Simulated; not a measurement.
Two states of LaVO3

```yaml
crystal:
  lattice:
    - [0.00000, 4.01557, 4.01557]
    - [4.01557, 0.00000, 4.01557]
    - [4.01557, 4.01557, 0.00000]
  atoms:
    - { symbol: V, position: [0.00000, 0.00000, 0.00000] }
    - { symbol: V, position: [0.50000, 0.50000, 0.50000] }
    - { symbol: O, position: [0.75000, 0.25000, 0.25000] }
    - { symbol: O, position: [0.25000, 0.75000, 0.75000] }
    - { symbol: O, position: [0.25000, 0.75000, 0.25000] }
    - { symbol: O, position: [0.75000, 0.25000, 0.75000] }
    - { symbol: O, position: [0.25000, 0.25000, 0.75000] }
    - { symbol: O, position: [0.75000, 0.75000, 0.25000] }
    - { symbol: La, position: [0.25000, 0.25000, 0.25000] }
    - { symbol: La, position: [0.75000, 0.75000, 0.75000] }
```

Single point with PBE, with U_eff = 5.5 eV on V d (all-electron-ortho-atomic projectors). Cutoff 420 eV, PAW datasets, 5×5×5 Γ-centred k mesh, gaussian filling (width 0.0623 eV).

State A: V1 up, V2 down (collinear spin). State B: V1 up, V2 up (collinear spin).

**Question.** Which state is lower, and how do they differ?

**Answer.** State A is lower by 4.9 meV an atom at zero smearing.

```json
{"state": "A", "free energy (meV/atom)": "0.0", "largest moment in a small sphere (μB)": "1.54", "net moment (μB/cell)": "0.00", "gap on mesh (eV)": "2.48", "pressure (GPa)": "-6.2", "largest force (eV/Å)": "0.11"}
{"state": "B", "free energy (meV/atom)": "4.9", "largest moment in a small sphere (μB)": "1.54", "net moment (μB/cell)": "4.00", "gap on mesh (eV)": "1.98", "pressure (GPa)": "-5.9", "largest force (eV/Å)": "0.13"}
```

Origin: a known structure type with other elements, at an estimated volume, so it need not be a known compound. Caveats: the state breaks the symmetry of the cell; an odd or shifted mesh can miss the band edges, so this level's true gap may be smaller.

Of two timed runs behind this (inputs of 10 atoms), the shorter took 2.8 min of wall time and the longer 2.9 min, on 2 threads of Intel Xeon Platinum 8259CL (Skylake/Cascade Lake). Launch command: `dft run input.yaml --threads 2 --pin off --max-ram 5120MiB --backend cpu --events-out ev --progress --plain --runs-dir out`. The hosts were shared, so the times are rough. The program was a development build.
